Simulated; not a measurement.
Theory: DFT PBE, scalar-relativistic, plane waves, PAW, and for the lanthanide a 4f-in-core norm-conserving potential. All cells share a 690 eV cutoff and Γ-centred k meshes spaced at most about 0.3 Å⁻¹ (about 0.25 or finer for metals, 2π included). No spin polarisation in the final relaxations.

All energies are static (0 K, no zero-point motion).

Two relaxed structures of Ho4Pt:

A. Space group Im-3m (No. 229), cubic, a = 6.732 Å. Ho has 2 Pt at 2.91 Å and 6 Ho at 3.37 Å; Pt is surrounded by 8 Ho at 2.91 Å.

B. Space group P-43m (No. 215), cubic, a = 5.474 Å. Ho has 1 Pt at 2.63 Å, 3 Ho at 3.45 Å and 6 Ho at 3.89 Å; around Pt lie 4 Ho at 2.63 Å.

**Question.** Which would you expect to be lower, and how large is the difference?

**Answer.** A is lower, by 145 meV/atom. A has space group Im-3m (No. 229), 30.5 Å³/atom and no gap on its mesh; B has space group P-43m (No. 215), 32.8 Å³/atom and no gap. Counting all near atoms (those within 1.25 times the shortest distance at each site; a plus sign parts nearer from farther groups), A has Ho 2+6, Pt 8 and B has Ho 1, Pt 4. The denser one is the lower, and pressure would at first widen the difference. Both come from invented guesses.

These runs have no spin–orbit coupling, which can matter for Pt. A magnetic state wasn't ruled out in cells without spin, among them Im-3m, P-43m. Cells relaxed within their symmetry can be saddle points.

The lanthanide is trivalent by construction, without f bands, f moments or other valences.

Run times: of two of the runs behind this (PBE cell relaxation; inputs of 5 atoms), the shorter needed 3.3 min of wall time and the longer 5.5 min, on one thread of Arm Neoverse N1. Launch command: `dft run input.yaml --threads 1 --pin off --max-ram 2560MiB --backend cpu --events-out ev --progress --plain --runs-dir out`. The hosts were shared, and the program was a development build.
